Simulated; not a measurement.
# TiRh: one candidate of a structure search

The task: take a trial cell of TiRh to zero force and stress.

Method: DFT PBE, scalar-relativistic, plane waves, PAW.

### Step 1. Starting point

The structure is cubic, space group Pm-3m (No. 221). The conventional cell has a = 3.004 Å, b = 3.004 Å, c = 3.004 Å, α = 90.00°, β = 90.00°, γ = 90.00°. Ti (site symmetry m-3m) is surrounded by 8 Rh at 2.60 Å. Rh (site symmetry m-3m) has 8 Ti at 2.60 Å in its first shell of neighbours.

As a file:

```cif
data_structure
_symmetry_space_group_name_H-M 'P 1'
_symmetry_Int_Tables_number 1
_cell_length_a 3.0039
_cell_length_b 3.0039
_cell_length_c 3.0039
_cell_angle_alpha 90.000
_cell_angle_beta 90.000
_cell_angle_gamma 90.000
_cell_volume 27.11
loop_
_atom_site_label
_atom_site_type_symbol
_atom_site_fract_x
_atom_site_fract_y
_atom_site_fract_z
_atom_site_occupancy
Ti1 Ti 0.00000 0.00000 0.00000 1
Rh1 Rh 0.50000 0.50000 0.50000 1
```

A structure generator made this guess: species swapped into a database cell of MgRh (Pm-3m, No. 221), with Ti on the Mg sites. Lengths come from tabulated atomic sizes and are only a guess.

### Step 2. The guess as it stands, on a coarse mesh

File input.yaml:

```yaml
crystal:
  lattice:
    - [3.0039368, 0.0, 0.0]
    - [0.0, 3.0039368, 0.0]
    - [0.0, 0.0, 3.0039368]
  atoms:
    - { symbol: Ti, position: [0.0, 0.0, 0.0] }
    - { symbol: Rh, position: [0.5, 0.5, 0.5] }
basis:
  ecutwfc: 420
kpoints:
  mp_grid: { grid: [6, 6, 6] }
hamiltonian:
  xc: pbe
scf:
  occupations: { method: gaussian, width: 0.1 }
  lower_state_search: "off"
output:
  forces: true
  stress: true
  eigenvalues: true
```

The run is started by

```sh
dft run input.yaml --threads 1 --pin off --max-ram 2560MiB --backend cpu --events-out ev --progress --plain --runs-dir out
```

Further runs follow: rough relaxation on the coarse mesh; spin check on a coarse mesh; relaxation on the finer mesh.

**Question.** What will these runs give? Wanted: conventional cell; volume; energy over the elements; gap on the mesh.

**Answer**, as computed:

| quantity | value |
| --- | --- |
| symmetry at the end (tolerance 0.05 Å) | space group Pm-3m (No. 221) |
| conventional cell | a = 3.110 Å, b = 3.110 Å, c = 3.110 Å, α = 90.00°, β = 90.00°, γ = 90.00° |
| volume | 15.04 Å³/atom |
| energy over the elements | -0.72 eV/atom |
| gap on the mesh | none (metal) |

What this shows: The space group Pm-3m (No. 221) is kept, and the volume per atom grows by 10.9 % from the first guess. A negative formation energy is needed for stability but isn't enough; other structures and compounds were not set against it here. No finished test with a distortion of lower symmetry is shown, so the end may be a saddle point. Other magnetic orders were not searched.

Wall-clock times with 2 atoms in the input, where recorded: PBE single point (2 runs), 2.1 to 7.3 s each; PBE cell relaxation (2 runs), 11 to 58 s each. They ran on one thread of Intel Xeon at 2.5 GHz (Skylake/Cascade Lake). Each time covers all that its run computed. The hosts were shared, and the program was a development build.
